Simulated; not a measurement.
# Relaxing In2Pt

Theory: DFT PBE, scalar-relativistic, plane waves, PAW. Cutoff 420 eV, Γ-centred k mesh, Gaussian smearing, no spin polarisation in the final step.

This is the end of a relaxation of cell and atoms.

```xyz
6
Lattice="5.9337 0.0000 0.0000 0.0000 5.9337 0.0000 0.0000 0.0000 5.9337" Properties=species:S:1:pos:R:3 pbc="T T T"
In    1.4834    1.4834    1.4834
In    1.4834    4.4503    4.4503
In    4.4503    4.4503    1.4834
In    4.4503    1.4834    4.4503
Pt    0.0000    0.0000    0.0000
Pt    2.9669    2.9669    2.9669
```

Formation energies are uncorrected and refer to the elements' standard structures at the same level.

What space group does it have?

Pn-3m (No. 224). Conventional cell: a = 5.934 Å. In has 2 Pt at 2.57 Å; around Pt lie 4 In at 2.57 Å.

What is its formation energy per atom?

0.06 eV/atom.

Is it a metal?

Yes, bands cross the Fermi level on the 6×6×6 mesh.

The final run used a 6×6×6 mesh on its 6-atom cell and 0.10 eV smearing. For metals, differences of a few meV/atom aren't resolved. Spin–orbit coupling is left out. The cell came from a trial start, so In2Pt may not exist in this structure.

Run times: 5 timed runs behind this took 4.2 to 55 s of wall time each (median 31 s), on one thread (processor not recorded). Of these: PBE single point, 5.3 s; PBE cell relaxation (2 runs), 45 to 55 s each. Each time covers all that its run computed. The program was a development build.
